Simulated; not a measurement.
Structure: AlBP2, ordered on the zincblende lattice (P-4m2) with 4 atoms a cell, at its r2SCAN minimum. The symmetry is P-4m2 (No. 115, tetragonal); conventional cell a = 3.492 Å, c = 5.214 Å, 15.89 Å³ an atom. B has 4 P at 2.06 Å; P has 2 B at 2.06 Å and 2 Al at 2.31 Å; Al has 4 P at 2.31 Å.

```cif
data_structure
_symmetry_space_group_name_H-M 'P 1'
_symmetry_Int_Tables_number 1
_cell_length_a 3.4921
_cell_length_b 3.4921
_cell_length_c 5.2136
_cell_angle_alpha 90.000
_cell_angle_beta 90.000
_cell_angle_gamma 90.000
_cell_volume 63.58
loop_
_atom_site_label
_atom_site_type_symbol
_atom_site_fract_x
_atom_site_fract_y
_atom_site_fract_z
_atom_site_occupancy
B1 B 0.00000 0.00000 0.00000 1
P1 P 0.00000 0.50000 0.20914 1
Al1 Al 0.50000 0.50000 0.50000 1
P2 P 0.50000 0.00000 0.79086 1
```

4 runs of a PAW code on this cell differ in the functional (and in the settings that go with it). Levels are in eV from each run's valence top; v1 is the last filled band, c1 the first empty one.

Run A, mean stress 0.0 GPa (compression positive):
```tsv
point	v5	v3	v1	c1	c2	c3
Γ	-3.87	-0.56	0.00	1.04	1.28	3.69
X	-5.33	-4.22	-0.69	2.75	4.04	4.72
M	-6.37	-3.86	-3.09	1.22	1.22	1.35
Z	-3.76	-3.59	-1.02	1.48	1.86	4.22
```

Run B, mean stress -0.8 GPa (compression positive):
```tsv
point	v5	v3	v1	c1	c2	c3
Γ	-4.02	-0.55	0.00	1.50	1.81	4.27
X	-5.64	-4.37	-0.73	3.37	4.54	5.22
M	-6.80	-4.00	-3.24	1.62	1.62	1.86
Z	-3.97	-3.71	-1.05	2.02	2.40	4.65
```

Run C, mean stress -0.9 GPa (compression positive):
```tsv
point	v5	v3	v1	c1	c2	c3
Γ	-4.05	-0.54	0.00	2.19	2.51	4.96
X	-5.72	-4.44	-0.75	4.08	5.24	5.95
M	-6.88	-4.03	-3.27	2.30	2.30	2.55
Z	-4.04	-3.74	-1.08	2.70	3.09	5.35
```

Run D, mean stress +1.1 GPa (compression positive):
```tsv
point	v5	v3	v1	c1	c2	c3
Γ	-3.70	-0.56	0.00	0.78	1.08	3.39
X	-5.13	-4.07	-0.64	2.45	3.70	4.29
M	-6.15	-3.68	-2.92	0.94	0.94	1.16
Z	-3.72	-3.44	-0.98	1.23	1.65	3.80
```

Problem. Match the runs to PBE, r2SCAN, HSE06, PBE0.

Solution. A is r2SCAN, B is HSE06, C is PBE0, D is PBE. In order of the gap: PBE 0.74, r2SCAN 0.95, HSE06 1.40, PBE0 2.07 eV. The stress vanishes for r2SCAN, which relaxed the cell.

The cell comes from a prototype generator: it can be a known phase or a hypothetical one. Spin polarisation is off.

The program warns that its thresholds are loose for a hybrid's stress.

The meshes of the hybrids are coarse, so their gaps aren't converged to the digits shown.

Wall-clock times with 4 atoms in the input: PBE band structure, 5.7 s; r2SCAN single point, 9.3 s; r2SCAN relaxation, 18 s; PBE relaxation, 20 s; HSE06 single point, 69 s; PBE0 single point, 71 s. They ran on 2 threads of Arm Neoverse V1. Launch command: `dft run input.yaml --threads 2 --pin off --max-ram 2211MiB --backend cpu --events-out ev --progress --plain --runs-dir out`. Each time covers all that its run computed. The hosts were shared with other jobs. The program was a development build.
